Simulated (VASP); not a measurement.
Crystal: InHg.

```
In Hg
1.0
     3.31875    0.00000    0.00000
    -1.65937    2.87412    0.00000
     0.00000    0.00000    5.02124
In Hg
1 1
Cartesian
  1.6594 0.9580 0.0000
  0.0000 0.0000 2.5106
```

The cell was built by a generator and needn't be a form met in nature.

| Item | Value |
| --- | --- |
| Program | VASP 6.6.1 |
| Task | relaxation of cell and atoms |
| Functional | PBE |
| Dispersion | ULG |
| Potentials or basis | VASP PAW PBE potentials, release 54 (In_d, Hg) |
| Cutoff | 600 eV |
| k mesh | 9 × 9 × 6 |
| Occupations | methfessel-paxton, width 0.2 eV |
| Spin | no spin polarisation |

At the start: pressure 3.5 GPa; volume 23.95 Å³/atom.

Task: Where does the relaxation end?

Result: Over 11 steps the energy falls by 24.1 meV/atom and the volume is 26.06 Å³/atom (+8.8 %); space group P-6m2 (No. 187, to 0.05 Å).

The path:
| step | energy change (eV) | largest force (eV/Å) | pressure (GPa) | volume (Å³) |
| --- | --- | --- | --- | --- |
| 1 | 0.0000 | 0.0000 | 3.47 | 47.90 |
| 2 | -0.0389 | 0.0000 | 0.15 | 51.58 |
| 3 | -0.0390 | 0.0000 | -0.04 | 51.86 |
| 4 | -0.0390 | 0.0000 | 0.00 | 51.78 |
| 5 | -0.0401 | 0.0000 | 0.02 | 51.79 |
| 6 | -0.0434 | 0.0000 | 0.07 | 51.84 |
| 7 | -0.0481 | 0.0000 | 0.18 | 51.88 |
| 8 | -0.0481 | 0.0000 | 0.19 | 51.88 |
| 9 | -0.0481 | 0.0000 | 0.19 | 51.88 |
| 10 | -0.0478 | 0.0000 | -0.26 | 52.54 |
| 11 | -0.0482 | 0.0000 | 0.01 | 52.12 |

Final structure:
```yaml
crystal:
  lattice:
    - [3.49786, 0.00000, 0.00000]
    - [-1.74893, 3.02924, 0.00000]
    - [0.00000, 0.00000, 4.91886]
  atoms:
    - { symbol: In, position: [0.66667, 0.33333, 0.00000] }
    - { symbol: Hg, position: [0.00000, 0.00000, 0.50000] }
```

Caveat: atom-pairwise D2, TS and ULG terms overbind metals; pairwise dispersion overbinds metals, which lowers pressure and volume.

Timing: the VASP run behind this (2 atoms in its input) took 2.9 min on one MPI rank of Intel Xeon 6975P-C (Granite Rapids). The host was shared with other jobs.
